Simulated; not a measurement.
## Which arrangement of a defect in cubic perovskite CsPbCl3 is lowest?

Calculated with an electronic-structure code (density functional theory, PAW, plane waves); no spin–orbit coupling unless a column names it. Supercell Cs8ZnPb8Cl24, charge 0, a = 11.234 Å, b = 11.234 Å, c = 11.234 Å, α = 90.00°, β = 90.00°, γ = 90.00°, the single k point (¼, ¼, ¼). All starts hold the same atoms, so total energies compare directly. Each was relaxed with PBEsol in a fixed cell; other functionals are single points on PBEsol atoms.

Starts (places in fractions of the cell):
- start 1: Zn started on a Pb site and Pb started in the widest void, 3.97 Å apart at the start at (0.250, 0.250, 0.250; 0.500, 0.250, 0.500)
- start 2: Zn started on a Cl site and Cl started in the widest void, 2.81 Å apart at the start at (0.250, 0.250, 0.500; 0.250, 0.500, 0.500)

Task: Which start is likely to end lowest, and by about how much?

Result: PBEsol: start 2, by 0.13 eV over the next; HSE06: start 1, by 0.12 eV over the next.

| start | PBEsol energy above the lowest (eV) | HSE06 energy above the lowest (eV) | moment (μB, PBEsol) | nearest atoms at the end (Å) |
| --- | --- | --- | --- | --- |
| start 1 | 0.13 | 0.00 | 0 (no spin) | Cl 2.27, Cl 2.27, Cl 2.28, Cl 2.29 |
| start 2 | 0.00 | 0.12 | 0 (no spin) | Cl 2.34, Pb 2.81, Pb 3.12, Cl 3.29 |

The functionals disagree on the lowest. By HSE06 the Boltzmann weight of the second against the lowest is about 0.3 at 1000 K, before site counts and vibrations. In start 1, start 2 an atom moved over 1.2 Å, so the end is another structure than the start's name says.

Nearest atoms count from the first placed atom, else from the first vacant site. Each end is a point of small forces, not tested as a minimum, and a lower structure may exist that no start reached. The ideal cubic host may itself distort, and open points of one kind can be equal by symmetry.

Wall times with 41 atoms in the input: HSE06 single point (2 runs), 24 to 25 s each; PBEsol relaxation (2 runs), 34 to 68 s each. They ran on one NVIDIA GB300 GPU, with 8 threads of Arm Neoverse V2. Launch command: `dft run in.yaml --threads 8 --pin off --max-ram 118750MiB --runs-dir r --events-out ev --progress --plain --backend cuda --devices 0,`. The times give a sense of scale, and aren't a controlled comparison. The machines were shared, so the times are rough. The program was a development build.
